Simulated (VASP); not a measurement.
Crystal: MgHgSe2.

```
Mg Hg Se
1.0
     2.15179    1.24234    6.95213
    -2.15179    1.24234    6.95213
     0.00000   -2.48468    6.95213
Mg Hg Se
1 1 2
Direct
  0.00210 0.00210 0.00210
  0.49894 0.49894 0.49894
  0.37070 0.37070 0.37070
  0.87826 0.87826 0.87826
```

The cell was built by a generator and needn't be a form met in nature.

Base run:

```yaml
Program: VASP 6.6.1
Functional: PBEsol
Potentials_or_basis: VASP PAW PBE potentials, release 64 (Mg, Hg, Se)
Cutoff: 520 eV
k_mesh: 6 × 6 × 6
Occupations: gaussian, width 0.01 eV
Spin: no spin polarisation
```

Its results: band gap on the k mesh 0.20 eV, direct; pressure -0.6 GPa; largest force 0.097 eV/Å.

**Question.** The run is repeated on the same cell with these changes: occupations from gaussian, width 0.01 eV to fermi-dirac, width 0.2 eV. What comes out?

**Answer.** Band gap on the k mesh none (metal or under the smearing width); pressure -0.6 GPa; largest force 0.102 eV/Å.

Caveats: the PAW data sets were made with another functional, which shifts forces and pressure a little; spin-orbit coupling is left out, which moves the levels of the heavy elements (some runs).

Of two timed runs behind this (PBEsol single point; inputs of 4 atoms), the shorter needed 2.3 min of wall time and the longer 2.4 min, on one MPI rank of Intel Xeon Platinum 8259CL (Skylake/Cascade Lake). Launch command: `mpirun -np 1 vasp_std > vasp.out`. The hosts were shared with other jobs, which can slow a run.
